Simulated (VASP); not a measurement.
# Rb₈Br₇: saddle point by the improved dimer method

Rb₈Br₇, defect, 15 atoms in the cell. PBE, improved dimer method; PAW potentials Rb_sv, Br (PBE set).

Path: a Br atom hops into a neighbouring Br vacancy; Charge of the cell: 1; Atoms free in the vibrations (from 0): 3, 5, 6, 7, 8.

## Input

INCAR.step1:
```
  PREC = Accurate
  ENCUT = 250
  EDIFF = 1E-7
  ISMEAR = 0
  SIGMA = 0.05
  LREAL = F
  LASPH = T
  NELM = 100
  ALGO = Normal
  LWAVE = F
  LCHARG = F
  ISYM = 0
  NELECT = 120.0
  KPAR = 4
  IBRION = 2
  NSW = 100
  ISIF = 2
  EDIFFG = -0.005
  POTIM = 0.5
```

INCAR.step2, as INCAR.step1 but for:
```
- EDIFF = 1E-7
- EDIFFG = -0.005
+ EDIFF = 1E-6
+ EDIFFG = -0.02
```

INCAR.step3, as INCAR.step2 but for:
```
- IBRION = 2
- NSW = 100
- ISIF = 2
- POTIM = 0.5
+ IBRION = 44
+ NSW = 600
```

INCAR.step4, as INCAR.step3 but for:
```
- EDIFF = 1E-6
- IBRION = 44
- NSW = 600
- EDIFFG = -0.02
+ EDIFF = 1E-7
+ IBRION = 5
+ NFREE = 2
+ POTIM = 0.015
+ NSW = 1
```

KPOINTS:
```
k-points
0
Gamma
  2 2 2
```

POSCAR.step1:
```
Rb8Br7
1.0
    0.0000000000      6.8540000000      6.8540000000
    6.8540000000      0.0000000000      6.8540000000
    6.8540000000      6.8540000000      0.0000000000
Rb Br
8 7
Direct
    0.0000000000      0.0000000000      0.0000000000
    0.0000000000      0.0000000000      0.5000000000
    0.0000000000      0.5000000000      0.0000000000
    0.0000000000      0.5000000000      0.5000000000
    0.5000000000      0.0000000000      0.0000000000
    0.5000000000      0.0000000000      0.5000000000
    0.5000000000      0.5000000000      0.0000000000
    0.5000000000      0.5000000000      0.5000000000
    0.2500000000      0.2500000000      0.7500000000
    0.2500000000      0.7500000000      0.2500000000
    0.2500000000      0.7500000000      0.7500000000
    0.7500000000      0.2500000000      0.2500000000
    0.7500000000      0.2500000000      0.7500000000
    0.7500000000      0.7500000000      0.2500000000
    0.7500000000      0.7500000000      0.7500000000
```

POSCAR.step2:
```
Rb8Br7
1.0
    0.0000000000      6.8540000000      6.8540000000
    6.8540000000      0.0000000000      6.8540000000
    6.8540000000      6.8540000000      0.0000000000
Rb Br
8 7
Direct
    0.0000000000      0.0000000000      0.0000000000
    0.0000000000      0.0000000000      0.5000000000
    0.0000000000      0.5000000000      0.0000000000
    0.0000000000      0.5000000000      0.5000000000
    0.5000000000      0.0000000000      0.0000000000
    0.5000000000      0.0000000000      0.5000000000
    0.5000000000      0.5000000000      0.0000000000
    0.5000000000      0.5000000000      0.5000000000
    0.2500000000      0.2500000000      0.2500000000
    0.2500000000      0.7500000000      0.2500000000
    0.2500000000      0.7500000000      0.7500000000
    0.7500000000      0.2500000000      0.2500000000
    0.7500000000      0.2500000000      0.7500000000
    0.7500000000      0.7500000000      0.2500000000
    0.7500000000      0.7500000000      0.7500000000
```

POSCAR.step3:
```
Rb8Br7                                  
1.0
    0.0000000000      6.8540000000      6.8540000000
    6.8540000000      0.0000000000      6.8540000000
    6.8540000000      6.8540000000      0.0000000000
Rb Br
8 7
Direct
    0.9887770999      1.0021880702      1.0209694232
    0.9946640024      0.9943260228      0.5199353100
    0.9932066633      0.5042687316      1.0155718581
    0.9561912014      0.5427797519      0.5219111260
    0.5060380468      0.9908831401      1.0177492247
    0.5396732137      0.9596305779      0.5167000713
    0.5035360124      0.5069156204      1.0117986647
    0.5029296249      0.5058511452      0.5158635147
    0.2540641628      0.2515824567      0.5144557155
    0.2517105945      0.7552136442      0.2623429452
    0.2519459556      0.7466327994      0.7655462598
    0.7540515353      0.2519004428      0.2645581614
    0.7504267469      0.2427732400      0.7673183650
    0.7537807555      0.7482633459      0.2610178998
    0.7490370242      0.7510392421      0.7668254129

    0.0486104824      0.0486108288     -0.0250628106
    0.0486105220      0.0486118884      0.0250448672
    0.0736738422      0.0736570739      0.0000001097
    0.0235652948      0.0235479048      0.0000000485
    0.0736564687      0.0736741425      0.0000005621
    0.0235478930      0.0235651139     -0.0000005522
    0.0486104139      0.0486089967     -0.0250449323
    0.0486115320      0.0486111693      0.0250634781
   -0.6805519764     -0.6805526488     -0.0000001588
    0.0486106107      0.0486106639     -0.0000006335
    0.0486107881      0.0486113246      0.0000002270
    0.0486108926      0.0486108769      0.0000002052
    0.0486111857      0.0486109521     -0.0000001920
    0.0486108449      0.0486108906     -0.0000002822
    0.0486112054      0.0486108224      0.0000000637
```

POSCAR.step4:
```
Rb8Br7
1.0
    0.0000000000      6.8540000000      6.8540000000
    6.8540000000      0.0000000000      6.8540000000
    6.8540000000      6.8540000000      0.0000000000
Rb Br
8 7
Selective dynamics
Direct
    0.0089044456      0.0087924267      0.9758629842  F F F
    0.0081239348      0.0092017016      0.5392436600  F F F
    0.0085208949      0.4922569206      0.0153660006  F F F
    0.9318875593      0.5654333815      0.5180608807  T T T
    0.4918616043      0.0079606521      0.0171738273  F F F
    0.5660297316      0.9327976584      0.5166945585  T T T
    0.4893941028      0.4904524596      0.0592939351  T T T
    0.4901900314      0.4902461290      0.4931472063  T T T
    0.2552801680      0.2551860169      0.5106244537  T T T
    0.2245803132      0.7894614940      0.2595720964  F F F
    0.2745429203      0.7127384858      0.7723589411  F F F
    0.7893429066      0.2255763183      0.2585907806  F F F
    0.7116197962      0.2745199555      0.7734776870  F F F
    0.7505741498      0.7493865678      0.2324343148  F F F
    0.7491800809      0.7502380634      0.8006626261  F F F
```

POSCAR.step5:
```
Rb8Br7
1.0
    0.0000000000      6.8540000000      6.8540000000
    6.8540000000      0.0000000000      6.8540000000
    6.8540000000      6.8540000000      0.0000000000
Rb Br
8 7
Selective dynamics
Direct
    0.9999999944      0.9999999969      0.9999999860  F F F
    0.9914127680      0.9914129393      0.5085871872  F F F
    0.9914129824      0.5085871038      0.9914128299  F F F
    0.9914128415      0.5085870882      0.5085871964  T T T
    0.5085871189      0.9914127963      0.9914128490  F F F
    0.5085871657      0.9914129111      0.5085871768  T T T
    0.5085871491      0.5085871529      0.9914128542  T T T
    0.5000000292      0.4999999636      0.4999999988  T T T
    0.2500000124      0.2500000036      0.7499999788  T T T
    0.2499999977      0.7500000014      0.2499999839  F F F
    0.2500000063      0.7499999965      0.7500000033  F F F
    0.7499999866      0.2499999968      0.2500000082  F F F
    0.7499999589      0.2500000208      0.7499999700  F F F
    0.7499999850      0.7500000278      0.2499999888  F F F
    0.7500000042      0.7500000010      0.7499999888  F F F
```

Commands (each step's output is kept before the next begins):
```
cat potpaw_PBE.64/Rb_sv/POTCAR potpaw_PBE.64/Br/POTCAR > POTCAR
cp INCAR.step1 INCAR
cp POSCAR.step1 POSCAR
mpirun -np 8 vasp_std > vasp.out
cp INCAR.step2 INCAR
cp POSCAR.step2 POSCAR
mpirun -np 8 vasp_std > vasp.out
# the block under the positions in POSCAR is the starting axis: the straight line between the two relaxed ends
cp INCAR.step3 INCAR
cp POSCAR.step3 POSCAR
mpirun -np 8 vasp_std > vasp.out
# POSCAR: the saddle point
cp INCAR.step4 INCAR
cp POSCAR.step4 POSCAR
mpirun -np 8 vasp_std > vasp.out
# POSCAR: the relaxed minimum
cp POSCAR.step5 POSCAR
mpirun -np 8 vasp_std > vasp.out
```

## Result

- Barrier (eV): 0.645
- Barrier with zero-point energies (eV): 0.641
- Imaginary frequency (cm⁻¹): 35
- Imaginary modes at the saddle: 1
- Attempt frequency (THz): 9.5
- Force evaluations of the dimer: 61
- Largest force left (eV/Å): 0.0095

Vibrations (cm⁻¹; a negative value is imaginary):

| Mode | Minimum | Saddle |
|---|---|---|
| 1 | 92 | 166 |
| 2 | 87 | 130 |
| 3 | 86 | 87 |
| 4 | 84 | 82 |
| 5 | 83 | 80 |
| 6 | 81 | 76 |
| 7 | 72 | 66 |
| 8 | 72 | 63 |
| 9 | 67 | 57 |
| 10 | 66 | 51 |
| 11 | 65 | 47 |
| 12 | 64 | 46 |
| 13 | 62 | 40 |
| 14 | 55 | 22 |
| 15 | 55 | -35 |

Harmonic rate, classical:

| Temperature (K) | Jumps per second |
|---|---|
| 300 | 1.4e+02 |
| 600 | 3.6e+07 |
| 900 | 2.3e+09 |

The cell is RbBr (16 atoms) with one Br atom missing.

Limits: the cell holds 15 atoms, so the vacancy or interstitial meets its own images and the barrier isn't that of a lone defect; the cell is charged against a uniform background; the barrier compares two equally charged cells; the attempt frequency counts five atoms alone, the hopping one and four around it, while all others are held.

VASP 6.6.1 took 1062 s on 8 cores (AMD EPYC 9R45 (Zen 5)), a shared host.
